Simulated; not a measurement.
Theory: DFT PBE, scalar-relativistic, plane waves, PAW. All cells share a 420 eV cutoff and Γ-centred k meshes spaced at most about 0.3 Å⁻¹ (about 0.25 or finer for metals, 2π included). No spin polarisation.

All energies are static (0 K, no zero-point motion).

Task: Which of these relaxed structures of LiZr2N2 is the lowest in energy?
A.

```
CELL_PARAMETERS angstrom
3.00849 -4.94922 0.00000
3.00849 4.94922 0.00000
0.00000 0.00000 2.89324
ATOMIC_POSITIONS crystal
Li 0.00000 0.00000 0.00000
Zr 0.63349 0.36651 0.50000
Zr 0.36651 0.63349 0.50000
N 0.68545 0.68545 0.00000
N 0.31455 0.31455 0.00000
```

B.

```
CELL_PARAMETERS angstrom
1.67522 0.96719 7.69729
-1.67522 0.96719 7.69729
0.00000 -1.93438 7.69729
ATOMIC_POSITIONS crystal
Li 0.50000 0.50000 0.50000
Zr 0.73035 0.73035 0.73035
Zr 0.26965 0.26965 0.26965
N 0.89955 0.89955 0.89955
N 0.10045 0.10045 0.10045
```

Result: B. The other, A, lies 0.91 eV/atom higher. Forms: B R-3m; A Cmmm. Counting N atoms around Li and Zr (those within 1.25 times the shortest such distance or 1.15 times the sum of covalent radii; the shortest distance is added where it is long for a bond): B has Li 6 from 2.5 Å, Zr 3; A has Li 2, Zr 4. Both come from invented guesses.

A magnetic state wasn't ruled out in cells without spin, among them R-3m, Cmmm. Cells relaxed within their symmetry can be saddle points. Some structure types and database cells were kept out of the candidates from the start, so a known form may be missing.
